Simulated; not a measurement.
Structure optimisation: platinum, diamond

All numbers below come from DFT, revPBE, plane waves (420 eV) with PAW, scalar-relativistic. The PAW files were generated under PBE, with cores re-solved for the functional.

k-point mesh 10×10×10, Fermi-Dirac smearing 0.1 eV, no spin polarisation. Cell and atoms relax.

Starting structure:

```cif
data_structure
_symmetry_space_group_name_H-M 'P 1'
_symmetry_Int_Tables_number 1
_cell_length_a 3.8628
_cell_length_b 3.8628
_cell_length_c 3.8628
_cell_angle_alpha 60.000
_cell_angle_beta 60.000
_cell_angle_gamma 60.000
_cell_volume 40.76
loop_
_atom_site_label
_atom_site_type_symbol
_atom_site_fract_x
_atom_site_fract_y
_atom_site_fract_z
_atom_site_occupancy
Pt1 Pt 0.12500 0.12500 0.12500 1
Pt2 Pt 0.87500 0.87500 0.87500 1
```

Question: What cell does the relaxation end in?

Answer: Fd-3m with a = 5.815 Å; 24.58 Å³ per atom against 20.38 at the start (20.6 %).

Question: How much energy does the relaxation gain?

Answer: 352.8 meV per atom.

Cost: the revPBE relaxation behind this (2 atoms in its input) took 7.8 s (wall time) on 2 threads of Arm Neoverse V1. The host was shared, and the program was a development build.
